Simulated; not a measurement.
All numbers below come from DFT PBE, scalar-relativistic, plane waves, PAW. Settings: cutoff 420 eV, Γ-centred meshes spaced at most about 0.3 Å⁻¹, and about 0.25 Å⁻¹ or finer for metals (2π included), Gaussian smearing. Spin is collinear.

All energies are static (0 K, no zero-point motion).

Compare these two cells of ZrTlF₃, each relaxed at this level.

1. (parallel moments up to 0.6 μB)

```yaml
crystal:
  lattice:
    - [4.43722, 0.00000, 0.00000]
    - [0.00000, 4.43722, 0.00000]
    - [0.00000, 0.00000, 4.43722]
  atoms:
    - { symbol: Zr, position: [0.50000, 0.50000, 0.50000] }
    - { symbol: Tl, position: [0.00000, 0.00000, 0.00000] }
    - { symbol: F, position: [0.50000, 0.00000, 0.50000] }
    - { symbol: F, position: [0.00000, 0.50000, 0.50000] }
    - { symbol: F, position: [0.50000, 0.50000, 0.00000] }
```

2. (parallel moments up to 0.5 μB)

```yaml
crystal:
  lattice:
    - [6.18016, 0.00000, 0.00000]
    - [0.00000, 6.18016, 0.00000]
    - [0.00000, 0.00000, 4.44224]
  atoms:
    - { symbol: Zr, position: [0.50000, 0.00000, 0.08224] }
    - { symbol: Zr, position: [0.00000, 0.50000, 0.91776] }
    - { symbol: Tl, position: [0.00000, 0.00000, 0.50000] }
    - { symbol: Tl, position: [0.50000, 0.50000, 0.50000] }
    - { symbol: F, position: [0.75000, 0.75000, 0.00000] }
    - { symbol: F, position: [0.75000, 0.25000, 0.00000] }
    - { symbol: F, position: [0.50000, 0.00000, 0.60110] }
    - { symbol: F, position: [0.25000, 0.25000, 0.00000] }
    - { symbol: F, position: [0.25000, 0.75000, 0.00000] }
    - { symbol: F, position: [0.00000, 0.50000, 0.39890] }
```

Task: Which form is favoured at zero pressure, and by what margin per atom?

Result: Cell 2 is lower, by 6 meV/atom. Cell 1 has the cubic perovskite type, space group Pm-3m (No. 221), 17.5 Å³/atom and no gap on its mesh; cell 2 has space group P4/nmm (No. 129), 17.0 Å³/atom and no gap. Counting F atoms around Tl and Zr (those within 1.25 times the shortest such distance or 1.15 times the sum of covalent radii, 1.27 where that leaves under three; the shortest distance is added where it exceeds 1.18 times the sum of covalent radii), cell 1 and cell 2 both have Zr 6, Tl 12 from 3.1 Å. Both come from invented guesses.

The k mesh leaves some 4 meV/atom of noise in the energy of each metallic cell. Spin–orbit coupling, which can matter for Tl, is left out. The magnetic state reached may not be the lowest. Cells relaxed within their symmetry can be saddle points. Some structure types and database cells were kept out of the candidates from the start, so a known form may be missing.
